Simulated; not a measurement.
Computed with an electronic-structure code, DFT PBE, scalar-relativistic, plane waves, PAW. Settings: cutoff 420 eV, Γ-centred meshes spaced at most about 0.3 Å⁻¹, and about 0.25 Å⁻¹ or finer for metals (2π included), Gaussian smearing. No spin polarisation.

Each guess is relaxed in cell and atoms at zero pressure, on a coarse mesh first where it starts far from rest and then on a converged one. The steps can't lower the symmetry of the start, but it can rise. Energies are static (0 K, no zero-point motion).

Two unrelaxed guesses for Si2P3:

A.

```cif
data_structure
_symmetry_space_group_name_H-M 'P-6m2'
_symmetry_Int_Tables_number 187
_cell_length_a 4.2520
_cell_length_b 4.2520
_cell_length_c 5.2739
_cell_angle_alpha 90.000
_cell_angle_beta 90.000
_cell_angle_gamma 120.000
_cell_volume 82.57
loop_
_atom_site_label
_atom_site_type_symbol
_atom_site_symmetry_multiplicity
_atom_site_Wyckoff_symbol
_atom_site_fract_x
_atom_site_fract_y
_atom_site_fract_z
_atom_site_occupancy
Si1 Si 1 a 0.00000 0.00000 0.00000 1
Si2 Si 1 d 0.33333 0.66667 0.50000 1
P1 P 2 i 0.66667 0.33333 0.24227 1
P2 P 1 b 0.00000 0.00000 0.50000 1
```

B.

```cif
data_structure
_symmetry_space_group_name_H-M 'Pm-3m'
_symmetry_Int_Tables_number 221
_cell_length_a 4.7395
_cell_length_b 4.7395
_cell_length_c 4.7395
_cell_angle_alpha 90.000
_cell_angle_beta 90.000
_cell_angle_gamma 90.000
_cell_volume 106.46
loop_
_atom_site_label
_atom_site_type_symbol
_atom_site_symmetry_multiplicity
_atom_site_Wyckoff_symbol
_atom_site_fract_x
_atom_site_fract_y
_atom_site_fract_z
_atom_site_occupancy
Si1 Si 1 b 0.50000 0.50000 0.50000 1
Si2 Si 1 a 0.00000 0.00000 0.00000 1
P1 P 3 c 0.00000 0.50000 0.50000 1
```

Problem. Where do they end, and which end is lower?

Solution. A ends lower, by 0.32 eV/atom. A: P-6m2 at 16.5 Å³/atom → P-6m2 at 18.0 Å³/atom; B: Pm-3m at 21.3 Å³/atom → Pm-3m at 18.1 Å³/atom. Counting P atoms around Si (those within 1.25 times the shortest such distance or 1.15 times the sum of covalent radii; the shortest distance is added where it is long for a bond; a slash parts the counts of unlike sites), the end of A has Si 3/6 and the end of B has Si 6/12 from 3.2 Å. End of A. Conventional cell: a = 3.714 Å, c = 7.522 Å. Around Si on its first site lie 6 P at 2.49 Å; Si on its second site is surrounded by 3 P at 2.14 Å; P on a site of symmetry 3m has 3 Si at 2.49 Å and 1 P at 2.53 Å; 1 more site not described. End of B. Conventional cell: a = 4.491 Å. Around Si on its first site lie 6 P at 2.25 Å; around Si on its second site lie 12 P at 3.18 Å (long contacts); around P lie 2 Si at 2.25 Å, 4 Si at 3.18 Å and 8 P at 3.18 Å.

Ends held by symmetry can be saddle points. Neither end is the lowest form computed: that has space group P-3m1 (No. 164) and lies 0.64 eV/atom below the better end. Even the lowest of the cells shown lies +0.54 eV/atom against the elements. Weakly bound directions are ill-defined at this level, which has no dispersion term (P-6m2), and this can change margins and order among such cells. In P-6m2, Pm-3m an odd number of electrons in the primitive cell allows no gap without spin; a larger cell or a magnetic state could open one. Some types were kept out of the candidates beforehand, so the set may lack a known form.
